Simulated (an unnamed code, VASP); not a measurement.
# HfH3: VASP beside the unnamed code

The input INCAR:

```
SYSTEM = HfH3
PREC = Accurate ; ENCUT = 600
EDIFF = 1E-6 ; ISMEAR = 0
SIGMA = 0.1 ; LREAL = .False.
LASPH = .True. ; NELM = 100
ALGO = Normal ; ISIF = 3
LWAVE = .False. ; LCHARG = .False.
GGA = PE ; IBRION = 2
NSW = 100 ; EDIFFG = -0.01
```

Contents of KPOINTS:

```
Automatic mesh
0
Gamma
  15 15 12
  0 0 0
```

POSCAR

```
HfH3
1.0
    3.4445421133      0.0000000000      0.0000000000
   -1.7222710567      2.9830609745      0.0000000000
    0.0000000000      0.0000000000      3.8300112068
Hf H
1 3
Direct
    0.0000000000      0.0000000000      0.0000000000
    0.3333333333      0.6666666667      0.0000000000
    0.6666666667      0.3333333333      0.0000000000
    0.0000000000      0.0000000000      0.5000000000
```

Input for the unnamed code:

```yaml
crystal:
  lattice:
    - [3.4445421133, 0.0, 0.0]
    - [-1.7222710567, 2.9830609745, 0.0]
    - [0.0, 0.0, 3.8300112068]
  atoms:
    - { symbol: Hf, position: [0.0, 0.0, 0.0] }
    - { symbol: H, position: [0.3333333333, 0.6666666667, 0.0] }
    - { symbol: H, position: [0.6666666667, 0.3333333333, 0.0] }
    - { symbol: H, position: [0.0, 0.0, 0.5] }
basis:
  ecutwfc: 420
kpoints:
  mp_grid: { grid: [15, 15, 12] }
hamiltonian:
  xc: pbe
scf:
  occupations: { method: gaussian, width: 0.1 }
output:
  forces: true
  stress: true
  eigenvalues: true
  write_density: true
  write_potential: true
  elf: true
  volumetric_format: npy
relax:
  adjacent_minimum: "off"
  f_tol: 0.01
  max_steps: 80
  cell: { stress_tol: 0.05 }
```

Alike in both runs: task relaxation of cell and atoms; functional PBE; k mesh 15 × 15 × 12; occupations gaussian, width 0.1 eV; no spin polarisation.

|  | VASP | unnamed code |
| --- | --- | --- |
| version | VASP 6.6.1 | unnamed code |
| potentials or method | VASP PAW PBE potentials, release 64 (Hf_pv, H) | scalar-relativistic, plane waves, PAW |
| plane-wave cutoff (eV) | 600 | 420 |
| valence electrons in the cell | 13 | 29 |

|  | VASP | unnamed code | unnamed code less VASP |
| --- | --- | --- | --- |
| gap on the k mesh at the Fermi level, each at its own relaxed structure (eV) | none | none | - |
| relaxed volume (Å³/atom) | 9.80 | 9.84 | +0.036 |
| relaxed cell length with the largest relative difference (Å) | 3.451 | 3.455 | +0.0043 |

A gap of «none» marks a metal or a gap that the smearing closes. The two sets of potentials don't hold the same shells in valence.

Spin-orbit coupling is left out, which matters for the levels of Hf.

Time and hardware:

|  | VASP | unnamed code |
| --- | --- | --- |
| wall time | not given | 38 s |
| run on | 1 core | 1 thread |
| processor | Intel Xeon 6975P-C (Granite Rapids) | Arm Neoverse V1 |
| launch command | `mpirun -np 1 vasp_std > vasp.out` | `dft run input.yaml --threads 1 --pin off --max-ram 2048MiB --backend cpu --events-out ev --progress --plain --runs-dir out` |

Each time is that of a single run on a host shared with other jobs, which can slow it. The unnamed code's time covers its whole relaxation, of 4 steps. The unnamed code was a development build.
